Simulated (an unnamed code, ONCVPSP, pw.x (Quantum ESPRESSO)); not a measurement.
**Equation-of-state test of one ONCV potential (B)**

B, optimised norm-conserving Vanderbilt (ONCV), made with ONCVPSP 4.0.1.1 (patched build) (PBEsol, scalar-relativistic). Core [He], reference 2s2 2p0.5 (charge +0.5). Waves: 2s: rc 1.40 bohr, ncon 4, nbas 9, qcut 5.6 1/bohr, 2 projectors, debl 2.6 Ha; 2p: rc 2.10 bohr, ncon 3, nbas 6, qcut 7.4 1/bohr, 1 projector; d scattering state at 0.12 Ha: rc 1.95 bohr, ncon 3, nbas 7, qcut 4.2 1/bohr, 2 projectors, debl 2.7 Ha. Local part: polynomial inside 1.20 bohr (lpopt 1, dvloc0 4 Ha). Core correction: Teter function, parameters optimised by the program.

Atomic tests: cutoffs needed: 13 Ha and 17 Ha (the cutoffs (Ha) at which the residual kinetic energy of the hardest occupied pseudo-wave falls to 1 and 0.1 mHa per electron); ghost test: no bound ghost flagged; no localised positive-energy state flagged; largest excitation error: +36 meV (all-electron minus pseudo) for 2s1 2p0, out of 4 test configurations.

Crystal test: diamond B in pw.x 7.5, no spin, 11³ k-points, Fermi–Dirac smearing 0.01 Ry, cutoffs 50/200 Ry. The reference is all-electron LAPW (unnamed code) with the same functional, mesh and smearing; V0 and B0 come from Birch–Murnaghan fits to the pressures at five volumes. Errors are pseudo minus all-electron; Δ is the rms difference of the E(V) curves that follow from these fits, minima aligned, over ±6 % about the mean V0. Mesh and smearing are coarse, so the numbers serve the comparison and aren't converged zero-temperature values; the lattice is a test structure that the element need not adopt.

| V (Å³/atom) | P all-electron (GPa) | P pseudo (GPa) |
| --- | --- | --- |
| 7.786 | 10.30 | 7.81 |
| 7.991 | 4.90 | 2.61 |
| 8.196 | 0.07 | -2.03 |
| 8.401 | -4.24 | -6.17 |
| 8.606 | -8.09 | -9.87 |

All-electron: a0 = 4.033 Å (V0 = 8.20 Å³/atom), B0 = 182.1 GPa.

Pseudopotential: mean pressure error (GPa): -2.12; a0 (Å): 4.017; a0 error (%): -0.39; B0 error (%): +0.2; Δ (meV/atom): 3.8. The largest radius (2.10 bohr) exceeds half the bond length (1.65 bohr), so the spheres overlap, which is one possible source of error among others.

**Question.** At the middle volume, how do free energy and pressure move when the wave cutoff is lowered (ecutrho kept at four times it)?

**Answer.**

```json
{"cutoff (Ry)": "22", "shift of F (meV/atom)": "+155.8", "shift of P (GPa)": "-11.15"}
{"cutoff (Ry)": "30", "shift of F (meV/atom)": "+15.1", "shift of P (GPa)": "-1.75"}
{"cutoff (Ry)": "40", "shift of F (meV/atom)": "+1.3", "shift of P (GPa)": "-0.02"}
```

The run at the middle volume (56 k-points, 6 iterations) took about 7.4 s on one core of a shared host (Neoverse-N1, 64 threads, 124 GiB, load 48).
